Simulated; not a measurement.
# Relaxation: YCrO₃

Run with:

```bash
dft run input.yaml --threads 2 --pin off --max-ram 4096MiB --backend cpu --events-out ev --progress --plain --runs-dir out
```

Input:

```yaml
crystal:
  lattice:
    - [0.0, 3.84431595, 3.84431595]
    - [3.84431595, 0.0, 3.84431595]
    - [3.84431595, 3.84431595, 0.0]
  atoms:
    - { symbol: Cr, position: [0.0, 0.0, 0.0], spin: 3.0 }
    - { symbol: Cr, position: [0.5, 0.5, 0.5], spin: 3.0 }
    - { symbol: O, position: [0.75, 0.25, 0.25] }
    - { symbol: O, position: [0.25, 0.75, 0.75] }
    - { symbol: O, position: [0.25, 0.75, 0.25] }
    - { symbol: O, position: [0.75, 0.25, 0.75] }
    - { symbol: O, position: [0.25, 0.25, 0.75] }
    - { symbol: O, position: [0.75, 0.75, 0.25] }
    - { symbol: "Y", position: [0.25, 0.25, 0.25] }
    - { symbol: "Y", position: [0.75, 0.75, 0.75] }
  symmetry: { detect: false, time_reversal: true }
kpoints:
  mp_grid: { grid: [5, 5, 5], shift: [0, 0, 0] }
magnetization:
  spin_polarized: true
scf:
  occupations: { method: fermi_dirac, width: 0.0408 }
  lower_state_search: "off"
hamiltonian:
  pseudopotentials: { kind: paw }
  xc: lda
  hubbard:
    sites: [{ species: Cr, l: d, u_eff: 2.31 }]
    projectors: all-electron-ortho-atomic
basis:
  ecutwfc: 420
  fft_grid_basis: typed
relax:
  max_steps: 80
  cell: { p_target: 20.0 }
  f_tol: 0.03
output:
  forces: true
  stress: true
  eigenvalues: true
  bader: true
  populations: true
  elf: true
  write_potential: true
  volumetric_format: npy
  dos:
    e_range: [-12, 8]
    de: 0.05
    projected: { site_lists: { Cr: [Cr], O: [O], "Y": ["Y"] } }
checkpoint:
  read: saved_state
```

Origin of the cell: a known structure type with other elements, at an estimated volume, so it need not be a known compound.

The saved state is a converged single point of the same cell, with its larger moments on Cr1 down, Cr2 up.

The program first moved the atoms by about 0.01 Å at random, to leave a saddle point that the symmetry would hold.

Excerpt of the output:

```
SCF iter   1: F=—  HF=-17476.487179 eV  Δρ=7.03e-3  dr2=6.31e-3  dr2_m=2.57e-2  M=-0.000 μB ∫|m|=5.870 μB
SCF iter   2: F=—  HF=-17476.510230 eV  Δρ=4.95e-3  dr2=2.81e-3  dr2_m=1.26e-2  M=-0.000 μB ∫|m|=5.871 μB
SCF iter   3: F=—  HF=-17476.525963 eV  Δρ=2.58e-3  dr2=1.32e-4  dr2_m=6.12e-3  M=-0.000 μB ∫|m|=5.871 μB
SCF iter   4: F=—  HF=-17476.533112 eV  Δρ=4.00e-5  dr2=3.93e-6  dr2_m=1.70e-7  M=-0.000 μB ∫|m|=5.871 μB
SCF iter   5: F=—  HF=-17476.533100 eV  Δρ=2.77e-5  dr2=1.89e-6  dr2_m=1.16e-8  M=-0.000 μB ∫|m|=5.872 μB
SCF iter   6: F=—  HF=-17476.533100 eV  Δρ=2.09e-5  dr2=1.13e-6  dr2_m=6.45e-9  M=-0.000 μB ∫|m|=5.872 μB
SCF iter   7: F=-17476.533100 eV  HF=-17476.533100 eV  Δρ=3.46e-6  dr2=3.00e-8  dr2_m=5.10e-10  M=-0.000 μB ∫|m|=5.872 μB
relax step   1: F+E_penalty+E_count = -17476.527776 eV  Δ(F+E_penalty+E_count) = +0.000e0 eV  max|allowed force component| = 4.201e-1 eV/Å  Δτ_max = 0.0000 Å  P = -16.299 GPa  Ω = 113.628 Å³ […]
relax step   2: F+E_penalty+E_count = -17476.806937 eV  Δ(F+E_penalty+E_count) = -2.792e-1 eV  max|allowed force component| = 2.499e-1 eV/Å  Δτ_max = 0.0092 Å  P = +16.882 GPa  Ω = 97.822 Å³ […]
relax step   3: F+E_penalty+E_count = -17476.668342 eV  Δ(F+E_penalty+E_count) = +1.386e-1 eV  max|allowed force component| = 8.755e-2 eV/Å  Δτ_max = 0.0077 Å  P = +20.835 GPa  Ω = 96.547 Å³ […]
relax step   4: F+E_penalty+E_count = -17476.671941 eV  Δ(F+E_penalty+E_count) = -3.599e-3 eV  max|allowed force component| = 2.765e-1 eV/Å  Δτ_max = 0.0331 Å  P = +21.359 GPa  Ω = 96.378 Å³ […]
relax step   5: F+E_penalty+E_count = -17477.125517 eV  Δ(F+E_penalty+E_count) = -4.536e-1 eV  max|allowed force component| = 1.071e0 eV/Å  Δτ_max = 0.2000 Å  P = +24.591 GPa  Ω = 95.278 Å³ […]
relax step   6: F+E_penalty+E_count = -17477.965536 eV  Δ(F+E_penalty+E_count) = -8.400e-1 eV  max|allowed force component| = 8.043e-1 eV/Å  Δτ_max = 0.2000 Å  P = +25.557 GPa  Ω = 94.842 Å³ […]
relax step   7: F+E_penalty+E_count = -17478.534271 eV  Δ(F+E_penalty+E_count) = -5.687e-1 eV  max|allowed force component| = 2.775e-1 eV/Å  Δτ_max = 0.2000 Å  P = +22.190 GPa  Ω = 96.050 Å³ […]
relax step   8: F+E_penalty+E_count = -17478.651622 eV  Δ(F+E_penalty+E_count) = -1.174e-1 eV  max|allowed force component| = 2.403e-2 eV/Å  Δτ_max = 0.1119 Å  P = +19.909 GPa  Ω = 96.691 Å³ […]
relax step   9: F+E_penalty+E_count = -17478.643004 eV  Δ(F+E_penalty+E_count) = +8.617e-3 eV  max|allowed force component| = 1.023e-2 eV/Å  Δτ_max = 0.0863 Å  P = +19.958 GPa  Ω = 96.586 Å³ […]
relax step  10: F+E_penalty+E_count = -17478.629458 eV  Δ(F+E_penalty+E_count) = +1.355e-2 eV  max|allowed force component| = 8.180e-2 eV/Å  Δτ_max = 0.0843 Å  P = +20.079 GPa  Ω = 96.510 Å³ […]
relax step  11: F+E_penalty+E_count = -17478.640835 eV  Δ(F+E_penalty+E_count) = +2.170e-3 eV  max|allowed force component| = 1.891e-3 eV/Å  Δτ_max = 0.0201 Å  P = +20.000 GPa  Ω = 96.564 Å³ […]
relax step  12: F+E_penalty+E_count = -17478.594516 eV  Δ(F+E_penalty+E_count) = +4.632e-2 eV  max|allowed force component| = 2.179e-3 eV/Å  Δτ_max = 0.0000 Å  P = +19.109 GPa  Ω = 96.564 Å³  stress off target by 9.87e-1 GPa […]
relax step  13: F+E_penalty+E_count = -17478.560461 eV  Δ(F+E_penalty+E_count) = +3.405e-2 eV  max|allowed force component| = 1.837e-3 eV/Å  Δτ_max = 0.0060 Å  P = +20.020 GPa  Ω = 96.268 Å³ […]
relax step  14: F+E_penalty+E_count = -17478.558625 eV  Δ(F+E_penalty+E_count) = +1.836e-3 eV  max|allowed force component| = 1.944e-3 eV/Å  Δτ_max = 0.0000 Å  P = +19.996 GPa  Ω = 96.268 Å³  stress off target by 1.95e-2 GPa […]
the starting moments were not kept: 1 of 2 ended reversed and 1 kept their direction, counting a site from 0.1 of the cell's largest site moment. The largest reversed, site 0 (counted from 0, […]
SCF 15 converged in 7 iterations: F = -17478.558625 eV  dr2 = 9.80e-12
basis re-selected at this cell: Δ(F+E_penalty+E_count) = +1.836e-3 eV, ΔP = -0.024 GPa vs the last step (what re-selecting the basis moved, of the pressure what is left beyond the Pulay corre […]
SCF converged after 7 iterations
Magnetization: 0.0000 μB (43.0000 up, 43.0000 down)
Absolute magnetization: 5.6957 μB (∫|ρ↑−ρ↓|, with the PAW one-centre terms)
Spin contamination: 2.8837 ħ² per cell (⟨S²⟩ above its minimum at these occupations)
Per-site moments (μB) at R_I (Å): [(-2.162690, 0.776296), (2.162684, 0.776294), (-1.443e-5, 0.776294), (-1.559e-5, 0.776297), (-1.172e-5, 0.776367), (-1.241e-5, 0.776372), (2.868e-5, 0.776299 […]
Free energy (F): -17478.558625 eV
Harris-Foulkes:  -17478.558625 eV  (|F-HF|=1.09e-11)
Internal energy: -17478.558625 eV  (E = F + TS)
E sigma→0 (E₀):  -17478.558625 eV
Fermi energy:    15.835941 eV
--- Per-component energies (eV) ---
  E_band       = -339.462048
  E_kinetic    = 2372.388103
  E_local      = -5452.917443  (includes V_loc(G=0)·N_el)
  E_nonlocal   = 581.098386
  E_hartree    = 2154.952908
  E_xc         = -1067.106420
  E_vxc        = -1327.235438  (∫ρ·V_xc dr)
  E_hubbard    = 2.956414  (on-site DFT+U / exact-exchange correction)
  E_vhub       = -4.599748  (the Hubbard potential's part of the band-sum identity)
  E_paw        = -8618.675825  (= ΣΔE_a)
  E_vpaw       = -818.118101  (= ΣTr[D̂ρ^β])
  E_aug_tail   = 0.016412  (compensation charges beyond the density's cutoff)
  E_ewald      = -7453.242109
  E_core_change = 1.970950  (= ΣΔE_core)
  E_smearing   = -0.000000  (= −TS)
  Σ components = -17478.558625   (vs F -17478.558625, Δ=0.00e0)
--- Forces (eV/Å), atoms counted from 1 ---
  atom   1  Cr    -0.000044    -0.000015     0.000151
  atom   2  Cr     0.000252     0.000178     0.000329
  atom   3  O      0.000735     0.001258     0.000932
  atom   4  O     -0.000841    -0.000650    -0.000320
  atom   5  O      0.000297     0.001782     0.000173
  atom   6  O      0.000438    -0.001585     0.000387
  atom   7  O      0.000654     0.001098    -0.000274
  atom   8  O     -0.000751    -0.001203     0.000100
  atom   9  Y     -0.000436     0.000224    -0.001944
  atom  10  Y     -0.000303    -0.001087     0.000468
  max |Σ_I F_I| component: 2.78e-7 eV/Å
--- Stress (GPa, compression-positive) ---
       19.988181      -0.002563       0.007061
       -0.002563      20.005998       0.011672
        0.007061       0.011672      19.994978
  P = ⅓ Tr σ = 19.9964 GPa (199.964 kbar)
Occupation matrices written to <dir>
--- Relaxed structure (12 steps of the walk, 11 accepted, 2 SCFs on fresh bases) ---
  F+E_penalty+E_count = -17478.558625 eV   max|allowed force component| = 1.944e-3 eV/Å   (the final SCF, on the basis selected at the relaxed cell)
  cell:  # Å, volume = 96.2679 Å³
    - [-0.000453, 3.724244, 3.724682]
    - [3.724424, -6.319e-5, 3.724292]
    - [3.554846, 3.554276, 0.169514]
  atoms:
    - { symbol: Cr, position: [0.000915, -0.000246, 2.611e-5] }
    - { symbol: Cr, position: [0.500914, 0.499754, 0.500025] }
    - { symbol: O, position: [0.660688, 0.250181, 0.249541] }
    - { symbol: O, position: [0.341138, 0.749328, 0.750510] }
    - { symbol: O, position: [0.250999, 0.840373, 0.249923] }
    - { symbol: O, position: [0.750836, 0.159135, 0.750121] }
    - { symbol: O, position: [0.160638, 0.340094, 0.749436] }
    - { symbol: O, position: [0.841191, 0.659416, 0.250617] }
    - { symbol: Y, position: [0.250954, 0.249952, 0.249998] }
    - { symbol: Y, position: [0.750886, 0.749568, 0.750057] }
--- Löwdin populations: 10 sites ---
  site symbol       q [e]    m [muB]
     0     Cr     12.9016    -2.6439
     1     Cr     12.9016     2.6439
     2      O      6.6427    -0.0000
     3      O      6.6427    -0.0000
     4      O      6.6429    -0.0000
     5      O      6.6429    -0.0000
     6      O      6.6427     0.0000
     7      O      6.6427     0.0000
     8      Y     10.0055    -0.0000
     9      Y     10.0055    -0.0000
  spilling = 0.003828 (of n_electrons = 86.000000)
--- Bader charges: 10 sites ---
  site symbol  charge [e]  shift [e]    m [muB]
     0     Cr      1.7178     0.0045    -2.5577
     1     Cr      1.7178     0.0045     2.5577
     2      O     -1.2746     0.0016     0.0000
     3      O     -1.2746     0.0016     0.0000
     4      O     -1.2745     0.0016     0.0000
     5      O     -1.2745     0.0016     0.0000
     6      O     -1.2746     0.0016     0.0000
     7      O     -1.2746     0.0016     0.0000
     8      Y      2.1058     0.0002     0.0000
     9      Y      2.1058     0.0002     0.0000
  estimated error of the sums over rays = 3.0e-4 e
```

The starting structure.

Space group Pm-3m (No. 221); the run's cell has a = 5.437 Å, b = 5.437 Å, c = 5.437 Å, α = 60.00°, β = 60.00°, γ = 60.00°. Shortest distances: Cr–O 1.92 Å, O–O 2.72 Å, O–Y 2.72 Å, Cr–Y 3.33 Å.

The relaxed structure.

Space group R-3c (No. 167); the run's cell has a = 5.267 Å, b = 5.267 Å, c = 5.030 Å, α = 58.43°, β = 58.44°, γ = 60.00°. Shortest distances: Cr–O 1.88 Å, O–Y 2.16 Å, O–O 2.56 Å, Cr–Y 3.00 Å.

```
Enthalpy lowered by                                     : 419.8 meV/atom
Volume change                                           : -15.28 %
Final pressure                                          : 20.00 GPa
Relaxation steps listed                                 : 14
Site moments at the end (small spheres, which read low) : Cr1 -2.2, Cr2 +2.2 μB
Total moment                                            : 0.00 μB
```


It ran for 17 min on 2 threads of Arm Neoverse V1, on a shared host, peak memory 0.97 GiB, from a saved density.
